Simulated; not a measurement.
## Grüneisen parameters and expansion of TePb (Fm-3m)

Wanted: mode Grüneisen parameters of TePb and a free-energy fit over volumes.

Program: an electronic-structure code. Level of theory: DFT PBE, scalar-relativistic, plane waves, PAW. Results are calculated unless marked as measured.

### 1. Set-up

It takes space group Fm-3m (No. 225, cubic). The conventional cell has a = 6.462 Å, b = 6.462 Å, c = 6.462 Å, α = 90.00°, β = 90.00°, γ = 90.00°. Nearest to Te lie 6 Pb at 3.23 Å. Nearest to Pb lie 6 Te at 3.23 Å. Farther neighbours and most contacts between anions are not listed.

### 2. Probe on a coarse mesh

Before spending time, one coarse run tells the gap and the pressure of the starting cell.

Contents of input.yaml:

```yaml
crystal:
  lattice:
    - [0.0, 3.231, 3.231]
    - [3.231, 0.0, 3.231]
    - [3.231, 3.231, 0.0]
  atoms:
    - { symbol: Te, position: [0.5, 0.5, 0.5] }
    - { symbol: Pb, position: [0.0, 0.0, 0.0] }
kpoints:
  mp_grid: { grid: [6, 6, 6] }
hamiltonian:
  xc: pbe
scf:
  occupations: { method: gaussian, width: 0.1 }
output:
  forces: true
  stress: true
  eigenvalues: true
```

Launch:

```
dft run input.yaml --threads 2 --pin off --max-ram 5120MiB --backend cpu --events-out ev --progress --plain --runs-dir out
```

Numbers of over 12 decimals in the logs are rounded to 6 here.

The program printed:

```text
Engine: dft, x86_64-unknown-linux-gnu
Pseudopotentials: kind: paw
Pseudopotential: Te, paw, valence charge 16, recommended cutoff 420 eV (normal), Te.paw
Pseudopotential: Pb, paw, valence charge 14, recommended cutoff 420 eV (normal), Pb.paw
Functional definition: PBE
  parameter kappa = 0.804
  parameter beta = 0.066725
  exchange = pbe_x(kappa = kappa, mu = beta*pi^2/3)
  correlation = pbe_c(beta = beta)
Crystal: 2 atoms, lattice volume = 67.459 Å³
Basis set: ecut = 420 eV, 1363 PW (Γ), exchange–correlation on 64×64×64 points (8 copies of the dense FFT grid, shifted against one another)
Bands: 19, of which v1, the nominal top of the filled ones, is band 15 counted from 1 (14 counted from 0)
Symmetry: 48 space group operations
Space group: Fm-3m (ITA 225), of the structure as read, at distance tolerance 4.1e-5 Å
k-points: 16 of 216
Non-local potential: Te, projectors of the file, l = 0: 2, l = 1: 2, l = 2: 2, l = 3: 2
Non-local potential: Pb, projectors of the file, l = 0: 2, l = 1: 2, l = 2: 2, l = 3: 2
PAW form: soft (Blöchl's): semilocal exchange-correlation on the pseudo side does not see the compensation charge
PAW one-centre angular grid: Te, 590 points (default); XC on 64 Gauss nodes
PAW one-centre angular grid: Pb, 590 points (default); XC on 64 Gauss nodes
Initial density: superposition of atomic densities (neutral atoms: chi_scale 0, normalization atom), corrected by the library's trained network
Initial wavefunctions: pseudopotential atomic-orbital guess
Functional: x = pbe(κ = 0.804, μ = 0.219515), c = pbe(β = 0.066725)
SCF iter   1: F=—  HF=-18887.166833 eV  |F-HF|=—  |Δ(HF+E_count)|=         —  Δρ=4.96e-4  dr2=1.52e-4  ethr=1.77e-3  ⟨swp⟩=6.4  Hψ=1555  notcnv=0
preconditioner: auto → none  [insulator: Δε(μ)=0.728 eV  Ē_g=14.736 eV  σ=0.100 eV  W_gap=1.00  n_scr=14 (ndim 8)  ℏωp=20.2 eV  f_vac=0.014  D(μ)=0.00/eV (n_scr^D=0)  ε∞_Penn≈2.9]
SCF iter   2: F=—  HF=-18887.165141 eV  |F-HF|=—  |Δ(HF+E_count)|=   1.69e-3  Δρ=3.68e-4  dr2=7.71e-5  ethr=5.08e-7  ⟨swp⟩=3.2  Hψ=819  notcnv=0
SCF iter   3: F=—  HF=-18887.165142 eV  |F-HF|=—  |Δ(HF+E_count)|=   1.28e-6  Δρ=1.79e-4  dr2=1.41e-5  ethr=2.57e-7  ⟨swp⟩=2.0  Hψ=425  notcnv=0
SCF iter   4: F=—  HF=-18887.165168 eV  |F-HF|=—  |Δ(HF+E_count)|=   2.56e-5  Δρ=6.15e-5  dr2=2.84e-6  ethr=4.71e-8  ⟨swp⟩=2.0  Hψ=544  notcnv=0
SCF iter   5: F=—  HF=-18887.165167 eV  |F-HF|=—  |Δ(HF+E_count)|=   1.43e-6  Δρ=2.93e-5  dr2=7.17e-7  ethr=9.45e-9  ⟨swp⟩=2.0  Hψ=539  notcnv=0
SCF iter   6: F=-18887.165166 eV  HF=-18887.165166 eV  |F-HF|=1.02e-7  |Δ(HF+E_count)|=   2.16e-7  Δρ=1.06e-5  dr2=8.53e-8  ethr=3.33e-10  ⟨swp⟩=4.5  Hψ=1618  notcnv=0
SCF 1 converged in 6 iterations: F = -18887.165166 eV  dr2 = 8.53e-8
  greatest PAW one-centre occupation: 0.998 electrons in one spin orbital (limit 2), on the Te atom at site 0 (counted from 0), in its partial waves of l = 2
SCF converged after 6 iterations
Free energy (F): -18887.165166 eV
Harris-Foulkes:  -18887.165166 eV  (|F-HF|=1.02e-7)
Internal energy: -18887.165166 eV  (E = F + TS)
E sigma→0 (E₀):  -18887.165166 eV
Fermi energy:    9.070649 eV
--- Per-component energies (eV) ---
  E_band       = -316.500579
  E_kinetic    = 468.379754
  E_local      = -2385.423883  (includes V_loc(G=0)·N_el)
  E_nonlocal   = 39.818631
  E_hartree    = 1255.099618
  E_xc         = -345.575531
  E_vxc        = -237.128234  (∫ρ·V_xc dr)
  E_paw        = -15066.544446  (= ΣΔE_a)
  E_vpaw       = -712.327871  (= ΣTr[D̂ρ^β])
  E_aug_tail   = -0.000145  (compensation charges beyond the density's cutoff)
  E_ewald      = -2852.919164
  E_smearing   = -0.000000  (= −TS)
  E_closure    = -0.000000  (closes the sum)
  Σ components = -18887.165166   (vs F -18887.165166, Δ=0.00e0)
--- Forces (eV/Å), atoms counted from 1 ---
  atom   1  Te     0.00000000    -0.00000000     0.00000000
  atom   2  Pb    -0.00000000     0.00000000    -0.00000000
  max |Σ_I F_I| component: 4.12e-29 eV/Å
--- Stress (GPa, compression-positive) ---
        2.142246       0.000000       0.000000
       -0.000000       2.142246       0.000000
        0.000000      -0.000000       2.142246
  P = ⅓ Tr σ = 2.1422 GPa (21.422 kbar)
--- Band table (eV; the first three rows and the last of 16) ---
  k-point 0: bands = [... 11 lower, 3.1123, 7.3511, 7.3511, 7.3511, 12.7788, 12.7788, 12.7788, 14.5195]
  k-point 1: bands = [... 11 lower, 2.3820, 7.4227, 7.4227, 7.7438, 11.6013, 11.8433, 11.8433, 14.3704]
  k-point 2: bands = [... 11 lower, 0.9847, 7.6361, 7.6361, 8.3238, 10.1635, 10.5540, 10.5540, 15.3162]
  k-point 15: bands = [... 11 lower, 0.8885, 4.5360, 5.3554, 7.4439, 11.5005, 13.0305, 14.6907, 14.7421]
```

Elapsed: 0.82 s, on 2 threads of Intel Xeon Platinum 8488C (Sapphire Rapids), shared host; peak memory 0.39 GiB; 1.1 s of CPU time.

Numbers from this step:

```yaml
pressure: 2.142 GPa
volume_per_atom: 33.73 Å³
gap_on_the_k_mesh: 0.7302 eV
```

The start is under 2.1 GPa at this level and looks like an insulator or semiconductor on this mesh.

### 3. Relaxation

The vibrations must be taken about the equilibrium of this functional, not about the starting cell, so the structure is relaxed.

input.yaml, the sections that differ from step 2:

```yaml
kpoints:
  mp_grid: { grid: [8, 8, 8] }
scf:
  occupations: { method: gaussian, width: 0.02 }
output:
  forces: true
  stress: true
  eigenvalues: true
  write_density: true
  write_potential: true
  elf: true
  volumetric_format: npy
relax:
  adjacent_minimum: "off"
  f_tol: 0.005
  max_steps: 80
  cell: { stress_tol: 0.05 }
# crystal, hamiltonian: as in step 2
```

The program printed:

```text
[...]
Crystal: 2 atoms, lattice volume = 67.459 Å³
Basis set: ecut = 420 eV, 1363 PW (Γ), exchange–correlation on 64×64×64 points (8 copies of the dense FFT grid, shifted against one another)
Bands: 19, of which v1, the nominal top of the filled ones, is band 15 counted from 1 (14 counted from 0)
Symmetry: 48 space group operations
[...]
k-points: 29 of 512
[...]
SCF iter   1: F=—  HF=-18887.166135 eV  |F-HF|=—  |Δ(HF+E_count)|=         —  Δρ=5.09e-4  dr2=1.65e-4  ethr=1.77e-3  ⟨swp⟩=6.8  Hψ=2922  notcnv=0
[...]
SCF iter   6: F=-18887.164294 eV  HF=-18887.164295 eV  |F-HF|=9.78e-8  |Δ(HF+E_count)|=   2.50e-7  Δρ=1.03e-5  dr2=8.05e-8  ethr=3.33e-10  ⟨swp⟩=8.1  Hψ=4240  notcnv=0
SCF 1 converged in 6 iterations: F = -18887.164294 eV  dr2 = 8.05e-8
[...]
relax step   1: F+E_penalty+E_count = -18887.16429444 eV  Δ(F+E_penalty+E_count) = +0.000e0 eV  max|allowed force component| = 2.314e-29 eV/Å  Δτ_max = 0.0000 Å  P = +2.135 GPa  Ω = 67.459 Å³  (6 SCF iters, dr2 threshold 1.00e-7 eV, accepted)
Crystal: 2 atoms, lattice volume = 71.857 Å³
Basis set: ecut = 420 eV, 1411 PW (Γ), exchange–correlation on 64×64×64 points (8 copies of the dense FFT grid, shifted against one another)
[...]
iter 1 solved again at ethr=3.50e-6 eV; its pass at ethr=3.10e-3 eV (dr2=1.05e-3 eV) is discarded
[...]
SCF iter   5: F=-18887.183944 eV  HF=-18887.183944 eV  |F-HF|=2.55e-8  |Δ(HF+E_count)|=   5.93e-7  Δρ=7.33e-6  dr2=2.13e-8  ethr=6.67e-10  ⟨swp⟩=11.6  Hψ=4359  notcnv=0
SCF 2 converged in 5 iterations: F = -18887.183944 eV  dr2 = 2.13e-8
relax step   2: F+E_penalty+E_count = -18887.18394399 eV  Δ(F+E_penalty+E_count) = -1.965e-2 eV  max|allowed force component| = 5.312e-29 eV/Å  Δτ_max = 0.0000 Å  P = -0.509 GPa  Ω = 71.857 Å³  energy of the carried Pulay correction = -5.841e-4 eV  (5 SCF iters, dr2 threshold 2.00e-7 eV, accepted)
Crystal: 2 atoms, lattice volume = 70.966 Å³
[...]
SCF iter   4: F=-18887.185611 eV  HF=-18887.185611 eV  |F-HF|=1.04e-8  |Δ(HF+E_count)|=   4.32e-7  Δρ=7.57e-6  dr2=2.94e-8  ethr=6.67e-10  ⟨swp⟩=8.6  Hψ=4352  notcnv=0
SCF 3 converged in 4 iterations: F = -18887.185611 eV  dr2 = 2.94e-8
relax step   3: F+E_penalty+E_count = -18887.18561148 eV  Δ(F+E_penalty+E_count) = -1.667e-3 eV  max|allowed force component| = 2.307e-29 eV/Å  Δτ_max = 0.0000 Å  P = -0.044 GPa  Ω = 70.966 Å³  energy of the carried Pulay correction = -4.707e-4 eV  (4 SCF iters, dr2 threshold 2.00e-7 eV, accepted)
[...]
SCF iter   6: F=-18887.186082 eV  HF=-18887.186082 eV  |F-HF|=3.64e-12  |Δ(HF+E_count)|=   2.73e-9  Δρ=6.29e-8  dr2=1.92e-12  ethr=1.00e-12  ⟨swp⟩=6.8  Hψ=2706  notcnv=0
SCF 4 converged in 6 iterations: F = -18887.186082 eV  dr2 = 1.92e-12
relax step   4: F+E_penalty+E_count = -18887.18608178 eV  Δ(F+E_penalty+E_count) = -4.703e-4 eV  max|allowed force component| = 9.368e-30 eV/Å  Δτ_max = 0.0000 Å  P = -0.045 GPa  Ω = 70.966 Å³  stress off target by 4.55e-2 GPa  SCF on the basis re-selected at this cell (its energy is not comparable with the rows above)  (6 SCF iters)
basis re-selected at this cell: Δ(F+E_penalty+E_count) = -4.703e-4 eV, ΔP = -0.001 GPa vs the last step (what re-selecting the basis moved, of the pressure what is left beyond the Pulay correction that the steps carried, after the strain that the cell walked since its last selection, with what the two solves' SCF thresholds leave and, on support functions, any second-order correction that the steps lacked; it is no m [...]
SCF converged after 6 iterations
Free energy (F): -18887.186082 eV
[...]
Internal energy: -18887.186082 eV  (E = F + TS)
E sigma→0 (E₀):  -18887.186082 eV
Fermi energy:    8.323486 eV
[...]
--- Stress (GPa, compression-positive) ---
       -0.045459       0.000000      -0.000000
       -0.000000      -0.045459      -0.000000
       -0.000000      -0.000000      -0.045459
  P = ⅓ Tr σ = -0.0455 GPa (-0.455 kbar)
--- Band table (eV; the first three rows and the last of 29) ---
  k-point 0: bands = [... 11 lower, 2.1989, 6.7516, 6.7516, 6.7516, 11.9296, 11.9296, 11.9296, 13.8433]
  k-point 1: bands = [... 11 lower, 1.8318, 6.7890, 6.7890, 6.9441, 11.1949, 11.3814, 11.3814, 13.6876]
  k-point 2: bands = [... 11 lower, 0.9802, 6.9046, 6.9046, 7.3221, 10.0613, 10.4160, 10.4160, 13.9707]
  k-point 28: bands = [... 11 lower, 0.1137, 4.4748, 4.4748, 7.6305, 9.6347, 13.1117, 13.1117, 14.6613]
--- Relaxed structure (3 steps of the walk, 3 accepted, 1 SCFs on fresh bases) ---
  F+E_penalty+E_count = -18887.18608178 eV   max|allowed force component| = 9.368e-30 eV/Å   (the final SCF, on the basis selected at the relaxed cell)
  cell:  # Å, volume = 70.9664 Å³
    - [0, 3.286051, 3.286051]
    - [3.286051, 0, 3.286051]
    - [3.286051, 3.286051, 0]
  atoms:
    - { symbol: Te, position: [0.500000, 0.500000, 0.500000] }
    - { symbol: Pb, position: [0, 0, 0] }
```

Wall time 4.4 s (2 threads); peak memory 0.44 GiB.

Step by step:

| step | energy less that of the first step (eV) | largest force component (eV/Å) | pressure (GPa) | volume (Å³) |
| --- | --- | --- | --- | --- |
| 1 | 0.0000 | 0.0000 | 2.14 | 67.46 |
| 2 | -0.0197 | 0.0000 | -0.51 | 71.86 |
| 3 | -0.0213 | 0.0000 | -0.04 | 70.97 |
| 4* | -0.0218 | 0.0000 | -0.05 | 70.97 |

Relaxation steps marked * repeat the geometry before them on a plane-wave basis chosen anew for their cell, so energy and pressure can jump there.

The run keeps the 48 symmetry operations that it works with, so distortions that break them were not tested.

| conventional cell, symmetrised | before | after | change |
| --- | --- | --- | --- |
| a (Å) | 6.462 | 6.572 | +1.7 % |
| b (Å) | 6.462 | 6.572 | +1.7 % |
| c (Å) | 6.462 | 6.572 | +1.7 % |
| volume (Å³/atom) | 33.73 | 35.48 | +5.2 % |

Final coordinates:

```cif
data_structure
_symmetry_space_group_name_H-M 'P 1'
_symmetry_Int_Tables_number 1
_cell_length_a 4.6472
_cell_length_b 4.6472
_cell_length_c 4.6472
_cell_angle_alpha 60.000
_cell_angle_beta 60.000
_cell_angle_gamma 60.000
_cell_volume 70.97
loop_
_atom_site_label
_atom_site_type_symbol
_atom_site_fract_x
_atom_site_fract_y
_atom_site_fract_z
_atom_site_occupancy
Te1 Te 0.50000 0.50000 0.50000 1
Pb2 Pb 0.00000 0.00000 0.00000 1
```

This step gave:

```yaml
pressure: -0.04546 GPa
gap_on_the_k_mesh: 0.8305 eV
volume_per_atom: 35.48 Å³
```

Electrostatic potential energy in the ac plane of the conventional cell at fractional y = 0.000, with atoms of Te and Pb within 0.2 Å of it. With pseudopotentials it is smooth inside the atoms' cores, unlike the true potential.

Ten even steps from '_' (-32 eV) to '@' (35 eV), each cell a mean:
```
..__..++**++====@@@@##--++**++--____
____--++****++--==++--==++**++==..__
--==++******++++==--==++******++==--
++++************++++++**********++++
******************++****************
++++**********++++==++++********++++
----==******++--....::==++****++==--
%%++--++**++==________::++**++==--##
@@%%--++**++--__..::__..==++++--++@@
@@##--++**++--____..__..++**++====@@
++--==++**++==..______--++****++--==
--==++******++==----==++******++++==
++++**********++++++++************++
++**********************************
==++++********++++++++**********++++
..::==++****++==------==******++--..
____::++**++==--##%%++--++**++==____
::__..==++++--++@@@@%%--++**++--__..
```
Columns run along a (6.6 Å; values clipped at the 3rd and 97th percentile), rows up along c (6.6 Å), edges of the conventional cell, whose origin can differ from the input's. Atoms in or near the plane, at fractional coordinates: Te at (0.50, 0.00), Te at (0.00, 0.50), Pb at (0.00, 0.00), Pb at (0.50, 0.50).

ELF in the ac plane of the conventional cell at fractional y = 0.000, with atoms of Te and Pb within 0.2 Å of it. It is the smooth field of the valence electrons, not physical close to the nuclei.

Ten even steps from '0' (0.01) to '9' (0.64), each cell a mean:
```
026449851027964541
455438975468953564
554226998899832355
432113689987411234
664211234443101356
999621244443114899
789942456565337987
248963552246448962
127964540025449840
027964541026449851
468953564455438975
899832355554226998
987411234432113689
443101356664211234
443114899999621244
565337987789942456
246448962248963552
025449840127964540
```
Columns run along a (6.6 Å), rows up along c (6.6 Å), edges of the conventional cell, whose origin can differ from the input's. Atoms in or near the plane, at fractional coordinates: Te at (0.50, 0.00), Te at (0.00, 0.50), Pb at (0.00, 0.00), Pb at (0.50, 0.50).

Valence density in the ac plane of the conventional cell at fractional y = 0.000, with atoms of Te and Pb within 0.2 Å of it. It is the smooth field of the valence electrons, not physical close to the nuclei.

Ten steps, logarithmic in the rise over the least value, from '0' (0 e/Å³) to '9' (15 e/Å³), each cell a mean:
```
874211369974211368
653101246653111246
331000123322100123
110000011211000011
110000001110000011
221000012211000112
432100134542101234
863211357764111257
984211368875212369
974211368874211369
653111246653101246
322100123331000123
211000011110000011
110000011110000001
211000112221000012
542101234432100134
764111257863211357
875212369984211368
```
Columns run along a (6.6 Å), rows up along c (6.6 Å), edges of the conventional cell, whose origin can differ from the input's. Atoms in or near the plane, at fractional coordinates: Te at (0.50, 0.00), Te at (0.00, 0.50), Pb at (0.00, 0.00), Pb at (0.50, 0.50).

The relaxation ends with a pressure of -0.05 GPa.

### 4. Relaxing to small residual forces and stress

The relaxation is repeated with tighter thresholds on force and stress, since phonons are sensitive to what is left; a change of mesh or smearing in the input moves the cell too.

Contents of input.yaml:

```yaml
crystal:
  lattice:
    - [0.0, 3.2860507279, 3.2860507279]
    - [3.2860507279, 0.0, 3.2860507279]
    - [3.2860507279, 3.2860507279, 0.0]
  atoms:
    - { symbol: Te, position: [0.5, 0.5, 0.5] }
    - { symbol: Pb, position: [0.0, 0.0, 0.0] }
kpoints:
  mp_grid: { grid: [8, 8, 8] }
hamiltonian:
  xc: pbe
scf:
  occupations: { method: fixed }
output:
  forces: true
  stress: true
  eigenvalues: true
relax:
  adjacent_minimum: "off"
  f_tol: 0.001
  max_steps: 60
  cell: { stress_tol: 0.01 }
```

The program printed:

```text
[...]
Crystal: 2 atoms, lattice volume = 70.966 Å³
Basis set: ecut = 420 eV, 1411 PW (Γ), exchange–correlation on 64×64×64 points (8 copies of the dense FFT grid, shifted against one another)
Bands: 19, of which v1, the nominal top of the filled ones, is band 15 counted from 1 (14 counted from 0)
Symmetry: 48 space group operations
[...]
k-points: 29 of 512
[...]
k-point 28: bands = [... 11 lower, 0.1304, 4.4866, 4.4866, 7.6494, 9.6545, 13.1340, 13.1340, 14.6846]
--- Relaxed structure (2 steps of the walk, 2 accepted, 1 SCFs on fresh bases) ---
[...]
cell:  # Å, volume = 70.8680 Å³
    - [0, 3.284532, 3.284532]
    - [3.284532, 0, 3.284532]
    - [3.284532, 3.284532, 0]
  atoms:
    - { symbol: Te, position: [0.500000, 0.500000, 0.500000] }
    - { symbol: Pb, position: [0, 0, 0] }
[key lines of the parts left out:]
SCF converged after 6 iterations
Free energy (F): -18887.186093 eV
Fermi energy:    7.929387 eV
P = ⅓ Tr σ = 0.0079 GPa (0.079 kbar)
```

The job ended after 3 s (2 threads; peak memory 0.44 GiB; 4.5 s of CPU time).

Little changed from the start: no atom moved by 0.005 Å and no cell edge by 0.1 %.

This step gave:

```
pressure          : 0.007915 GPa
gap on the k-mesh : 0.8280 eV
volume per atom   : 35.43 Å³
```

The residual pressure is 0.0079 GPa, small enough for phonons.

(Part 1 of 4 ends here.)

[Logs are printed without paths, hosts, clocks, repeated set-up lines and the standing remarks that a program may print on its own settings, such as how far it seeks lower states.]

[Hosts, paths, dates, database ids (printed as entryN), source tags and the programs' standing remarks are cut or masked in the printed files.]

[A step with changed settings may run another functional than the one named; its input shows which.]

[Of the runs on displaced cells, only some may be shown.]
